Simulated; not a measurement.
The elements of this relaxed trial crystal are hidden behind letters.

```
lattice vectors (Å)
   3.2846    0.0000    0.0000
  -1.6423    2.8446    0.0000
   0.0000    0.0000   26.0337
fractional positions
X 0.6667 0.3333 0.7500
X 0.3333 0.6667 0.2500
Z 0.0000 0.0000 0.8522
Z 0.6667 0.3333 0.9476
Z 0.0000 0.0000 0.1478
Z 0.3333 0.6667 0.0524
Z 0.0000 0.0000 0.6478
Z 0.6667 0.3333 0.5524
Z 0.0000 0.0000 0.3522
Z 0.3333 0.6667 0.4476
Q 0.3333 0.6667 0.8973
Q 0.6667 0.3333 0.1027
Q 0.3333 0.6667 0.6027
Q 0.6667 0.3333 0.3973
```

All numbers below come from DFT PBE, scalar-relativistic, plane waves, PAW. The final run on the 14-atom cell used 420 eV, a Γ-centred 12×12×2 mesh, 0.10 eV smearing and no spin polarisation.

- Space group: P6_3/mmc (No. 194)
- Conventional cell: a = 3.285 Å, c = 26.034 Å
- Volume per atom: 17.37 Å³
- Density: 5.70 g/cm³
- Energy over the elements: −1.02 eV/atom
- Gap on the 12×12×2 mesh of the 14-atom cell: 0 eV (a metal)

Energies are uncorrected and count from the elements' standard states at the same level.

Question: X is an s-block element of period 3, Z is a d-block element of period 5 and Q is a p-block element of period 2. Which elements are they?

Answer: X = Mg, Z = Zr, Q = N, so the formula is MgZr4N2. Density times volume gives a mean mass of 5.70 × 17.37/1.6605 = 59.6 u per atom, and this set has 59.6 u. Mg has 6 Zr at 3.27 Å and 6 Mg at 3.28 Å; Zr on its first site has 3 N at 2.23 Å, 9 Zr at 3.13–3.28 Å and 3 Mg at 3.27 Å; N is surrounded by 6 Zr at 2.23–2.30 Å; 1 more site not described. Other sets within the hints have nearly the same mass, so mass alone doesn't settle it; this one was computed.

A later test with randomly moved atoms ended 3 meV/atom lower on a coarse mesh, in C2/c at a loose tolerance, which is no clear verdict on its stability.

Wall time of the runs with 14 atoms in the input, where recorded: PBE single point, 38 s; PBE cell relaxation (2 runs), 90 s to 6.7 min each. They ran on one thread of Arm Neoverse V2. Launch command: `dft run input.yaml --threads 1 --pin off --max-ram 2560MiB --backend cpu --events-out ev --progress --plain --runs-dir out`. Each time covers all that its run computed. The hosts were shared, and the program was a development build.
